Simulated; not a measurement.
Input

```yaml
crystal:
  lattice:
    - [2.4434674628, 0.0, 0.0]
    - [-1.2217337314, 2.1161048961, 0.0]
    - [0.0, 0.0, 4.0175301701]
  atoms:
    - { symbol: Ni, position: [0.3333333333, 0.6666666667, 0.25] }
    - { symbol: Ni, position: [0.6666666667, 0.3333333333, 0.75] }
hamiltonian:
  xc: pbesol
  pseudopotentials:
    kind: paw
    paw:
      Ni: "pseudopotentials/Ni.paw"
basis:
  ecutwfc: 420
  fft_grid_basis: typed
kpoints:
  mp_grid: { grid: [24, 24, 13], shift: [0, 0, 0] }
magnetization:
  spin_polarized: false
scf:
  occupations: { method: fermi_dirac, width: 0.1 }
output:
  write_density: true
  write_potential: true
  elf: true
  volumetric_format: npy
```

and its output:

```
Warning: the record states the generating functional pbe (its physics header spells it `PBE`), which answers neither for hamiltonian.xc's functional nor for the pbesol family's — results may be inconsistent (PPs are generated against a specific XC)
Engine: dft, x86_64-unknown-linux-gnu
Pseudopotentials: kind: paw
Pseudopotential: Ni, paw, valence charge 18, recommended cutoff 420 eV (normal) 
Functional definition: PBEsol
  exchange = pbesol_x
  correlation = pbesol_c
Crystal: 2 atoms, lattice volume = 20.773 Å³
Basis set: ecut = 420 eV, 391 PW (Γ)
Bands: 22, of which v1, the nominal top of the filled ones, is band 18 counted from 1 (17 counted from 0)
Symmetry: 24 space group operations
Space group: P63/mmc (ITA 194), of the structure as read, at distance tolerance 2.7e-5 Å
k-points: 427 of 7488
Non-local potential: Ni, projectors of the file, l = 0: 3, l = 1: 2, l = 2: 3, l = 3: 1
PAW form: soft (Blöchl's): semilocal exchange-correlation on the pseudo side does not see the compensation charge
PAW frozen core: Ni, regenerated for the run's functional, and the local potential with it (the file was generated under x = pbe(κ = 0.804, μ = 0.2195149727645171), c = pbe(β = 0.06672455060314922))
PAW one-centre angular grid: Ni, 590 points (default); XC on 64 Gauss nodes
Initial density: superposition of atomic densities (neutral atoms: chi_scale 0, normalization atom), corrected by the library's trained network
Initial wavefunctions: pseudopotential atomic-orbital guess
Functional: x = pbesol(κ = 0.804, μ = 0.12345679012345678), c = pbesol(β = 0.046)
SCF iter   1: F=—  HF=-11609.906372 eV  |F-HF|=—  |Δ(HF+E_count)|=         —  Δρ=2.71e-2  dr2=7.85e-2  ethr=1.77e-3  ⟨swp⟩=4.6  Hψ=34305  notcnv=0
SCF iter   2: F=—  HF=-11609.893708 eV  |F-HF|=—  |Δ(HF+E_count)|=   1.27e-2  Δρ=1.05e-2  dr2=1.30e-2  ethr=2.18e-4  ⟨swp⟩=2.0  Hψ=14470  notcnv=0
SCF iter   3: F=—  HF=-11609.891484 eV  |F-HF|=—  |Δ(HF+E_count)|=   2.22e-3  Δρ=1.14e-3  dr2=1.45e-4  ethr=3.62e-5  ⟨swp⟩=2.4  Hψ=13369  notcnv=0
SCF iter   4: F=—  HF=-11609.891444 eV  |F-HF|=—  |Δ(HF+E_count)|=   4.00e-5  Δρ=5.17e-4  dr2=9.93e-6  ethr=4.03e-7  ⟨swp⟩=2.4  Hψ=15431  notcnv=0
SCF iter   5: F=—  HF=-11609.891443 eV  |F-HF|=—  |Δ(HF+E_count)|=   4.87e-7  Δρ=6.12e-5  dr2=1.29e-7  ethr=2.76e-8  ⟨swp⟩=1.3  Hψ=9753  notcnv=0
SCF iter   6: F=-11609.891444 eV  HF=-11609.891444 eV  |F-HF|=3.31e-9  |Δ(HF+E_count)|=   6.32e-7  Δρ=3.47e-6  dr2=7.25e-10  ethr=2.78e-10  ⟨swp⟩=4.2  Hψ=33383  notcnv=0
SCF 1 converged in 6 iterations: F = -11609.891444 eV  dr2 = 7.25e-10
SCF converged after 6 iterations
Free energy (F): -11609.891444 eV
Harris-Foulkes:  -11609.891444 eV  (|F-HF|=3.31e-9)
Internal energy: -11609.707397 eV  (E = F + TS)
E sigma→0 (E₀):  -11609.799421 eV
Entropy (-TS):   -0.184046 eV (-92.023 meV/atom)
Fermi energy:    18.938181 eV
--- Per-component energies (eV) ---
  E_band       = -535.293478
  E_kinetic    = 566.871858
  E_local      = -6720.270433  (includes V_loc(G=0)·N_el)
  E_nonlocal   = 1272.535206
  E_hartree    = 2805.173973
  E_xc         = -169.729895
  E_vxc        = -219.688362  (∫ρ·V_xc dr)
  E_paw        = -3188.881234  (= ΣΔE_a)
  E_vpaw       = -1045.092958  (= ΣTr[D̂ρ^β])
  E_aug_tail   = 0.001015  (compensation charges beyond the density's cutoff)
  E_ewald      = -6175.802465
  E_core_change = 0.394578  (= ΣΔE_core)
  E_smearing   = -0.184046  (= −TS)
  E_closure    = 0.000000  (closes the sum)
  Σ components = -11609.891444   (vs F -11609.891444, Δ=0.00e0)
--- Band table (eV; the first three rows and the last of 427) ---
  k-point 0: bands = ["-83.9055", "-83.8640", "-44.5380", "-44.3387", "-44.3387", "-44.3020", "-44.3020", "-44.2757", "9.5722", "14.1149", "16.8681", "16.9659", "16.9659", "17.2651", "17.2651", "17.7270", "17.7270", "18.4656", "18.7641", "18.7641", "25.1290", "41.8375"]
  k-point 1: bands = ["-83.9049", "-83.8646", "-44.5342", "-44.3382", "-44.3382", "-44.3026", "-44.3026", "-44.2796", "9.6318", "14.0814", "16.8524", "16.9526", "16.9526", "17.2504", "17.2504", "17.7603", "17.7603", "18.2517", "18.7603", "18.7603", "25.4853", "41.8185"]
  k-point 2: bands = ["-83.9031", "-83.8664", "-44.5232", "-44.3366", "-44.3366", "-44.3042", "-44.3042", "-44.2910", "9.8094", "13.9662", "16.8073", "16.9222", "16.9222", "17.2090", "17.2090", "17.7487", "17.8496", "17.8496", "18.7470", "18.7470", "26.4287", "41.6657"]
  k-point 426: bands = ["-83.8518", "-83.8518", "-44.5071", "-44.5071", "-44.4702", "-44.4611", "-44.3356", "-44.3356", "15.6468", "15.6468", "15.6558", "15.7102", "16.4340", "16.4340", "17.6012", "17.7199", "18.8000", "18.8000", "24.7972", "24.7972", "26.0949", "26.8055"]
```

Timing: the run behind this (2 atoms in its input) took 7.2 s of wall time on 2 threads (processor not recorded). The program was a development build.
